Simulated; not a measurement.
## AlHO₂ — ²⁷Al NMR of the central transition

Cell: an entry of the Crystallography Open Database (COD), its atoms then relaxed with PBE in this cell.

Space group Pnma (No. 62); a = 9.3900, b = 2.8330, c = 4.3740 Å.

| site | Wyckoff | site symmetry | x | y | z |
| --- | --- | --- | --- | --- | --- |
| Al | 4c | .m. | 0.8575 | 0.2500 | 0.0500 |
| H | 4c | .m. | 0.0934 | 0.2500 | 0.4157 |
| O9 | 4c | .m. | 0.1962 | 0.2500 | 0.7000 |
| O13 | 4c | .m. | 0.0552 | 0.2500 | 0.1979 |

One atom of each set is listed.

Method: Kohn–Sham DFT, r2SCAN, plane waves and PAW, scalar-relativistic, 500 eV cutoff, Γ-centred 3×8×6 k-points, Fermi–Dirac smearing 0.02 eV.

²⁷Al has I = 5/2 and Q = 146.6 mb (Pyykkö 2018); at 7.05 T its Larmor frequency is ν₀ = 78.3 MHz. Only the quadrupole interaction is simulated: positions count from each site's isotropic chemical shift, and J coupling is left out, as are shift anisotropy and dipolar coupling, which fast spinning averages.

Simulated pattern of one Al site (fast magic-angle spinning, Gaussian broadening 0.04 kHz):

| offset (kHz) | height |
| --- | --- |
| -1.275 | 0 |
| -1.232 | 1 |
| -1.189 | 7 |
| -1.146 | 8 |
| -1.103 | 8 |
| -1.060 | 13 |
| -1.017 | 21 |
| -0.974 | 23 |
| -0.931 | 24 |
| -0.888 | 25 |
| -0.845 | 27 |
| -0.802 | 29 |
| -0.759 | 32 |
| -0.716 | 37 |
| -0.673 | 65 |
| -0.630 | 100 |
| -0.587 | 78 |
| -0.544 | 72 |
| -0.501 | 77 |
| -0.458 | 89 |
| -0.415 | 71 |
| -0.372 | 58 |
| -0.329 | 51 |
| -0.286 | 46 |
| -0.243 | 42 |
| -0.200 | 39 |
| -0.157 | 37 |
| -0.114 | 35 |
| -0.071 | 33 |
| -0.028 | 23 |
| 0.015 | 2 |
| 0.058 | 0 |

(1) Which |C_Q| and η does the pattern imply?

Results:

(1) The pattern spans 1.20 kHz before broadening and its centre of gravity is at -0.520 kHz, which fixes P_Q; the places of the horns and steps fix η. That gives P_Q = 2.60 MHz, |C_Q| = 2.42 MHz and η = 0.69. The sign of C_Q can't be read from the pattern.

The largest force is 0.4 eV/Å, so the atoms aren't at the calculated equilibrium and relaxing them would move these values. With these PAW files V_zz is typically within 2 to 3 % of all-electron values, but misses above 10 % occur on Al.

Hardware: 1 thread of Arm Neoverse V2 (aarch64; 8 cores open to the job, memory cap 2.5 GiB, no GPU), a shared host with a load of 0.3 a core. Wall time 34 s, CPU time 34 s, peak memory 0.69 GiB.
